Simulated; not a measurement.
# Relaxing an invented RbTlS structure

Level of theory: DFT PBE, scalar-relativistic, plane waves, PAW. Cutoff 420 eV, Gaussian smearing, Γ-centred meshes. Cell and atoms relax first on a coarse mesh, the cell is then made exact in the group found at 0.06 to 0.08 Å, and last on a converged mesh; the steps can't lower the symmetry of their start. No spin polarisation.

Recipe of this trial structure of RbTlS: species swapped into a database cell of DyOF (R-3m, No. 166), with Rb on the Dy sites, S on the O sites and Tl on the F sites. Lengths were set from tabulated atomic sizes, so they are only a guess.

```xyz
6
Lattice="2.4355 1.4061 8.0878 -2.4355 1.4061 8.0878 0.0000 -2.8123 8.0878" Properties=species:S:1:pos:R:3 pbc="T T T"
Rb    0.0000    0.0000    6.2733
Rb    0.0000    0.0000   17.9901
Tl    0.0000    0.0000    3.1645
Tl    0.0000    0.0000   21.0988
S     0.0000    0.0000    9.1865
S     0.0000    0.0000   15.0768
```

Formation energies are uncorrected and refer to the elements' standard structures at the same level.

Task: Describe the relaxed structure.

Result: The symmetry stays R-3m (No. 166). The volume per atom grows by 30.6 %, from 27.7 to 36.2 Å³. The shortest distance goes from 2.90 Å (Rb–S) to 3.13 Å (Rb–S). The ratio c/a of the conventional cell changes by a factor of 1.31. Conventional cell: a = 4.861 Å, c = 31.812 Å. Rb is surrounded by 3 S at 3.13 Å, 3 Rb at 3.78 Å, 1 S at 3.92 Å and 3 Tl at 3.98 Å; around Tl lie 3 S at 3.15 Å, 3 Tl at 3.71 Å and 3 Rb at 3.98 Å; S has 3 Rb at 3.13 Å, 3 Tl at 3.15 Å and 1 Rb at 3.92 Å.

Space group R-3m:H (No. 166). a = 4.861 Å, b = 4.861 Å, c = 31.812 Å, α = 90.00°, β = 90.00°, γ = 120.00°
```csv
atom,site,symmetry,x,y,z
Rb,6c,3m,0.3333,0.6667,0.9601
Tl,6c,3m,0.3333,0.6667,0.7951
S,6c,3m,0.6667,0.3333,0.7500
```

Task: Give its energy and gap.

Result: The formation energy is −0.614 eV/atom and the gap on the 6×6×6 mesh of the 6-atom cell is 2.00 eV.

The last run used Gaussian smearing of 0.02 eV. Spin–orbit coupling, which can matter for Tl, is left out. Kohn–Sham gaps at this level usually fall short of measured ones. The missing spin–orbit coupling can work the other way here. The reference form of S is held partly by dispersion forces, which this level lacks. A structure relaxed within its symmetry needn't be a true minimum. Another cell of the same search, in R3m, lies 94 meV/atom lower, so this cell isn't the stable form at this level.

Time and hardware: 3 of the runs behind this (PBE cell relaxation; inputs of 3 to 6 atoms) took 23 to 95 s of wall time each, on one thread of Intel Xeon Platinum 8259CL (Skylake/Cascade Lake). Launch command: `dft run input.yaml --threads 1 --pin off --max-ram 2560MiB --backend cpu --events-out ev --progress --plain --runs-dir out`. The hosts were shared with other jobs. The program was a development build.
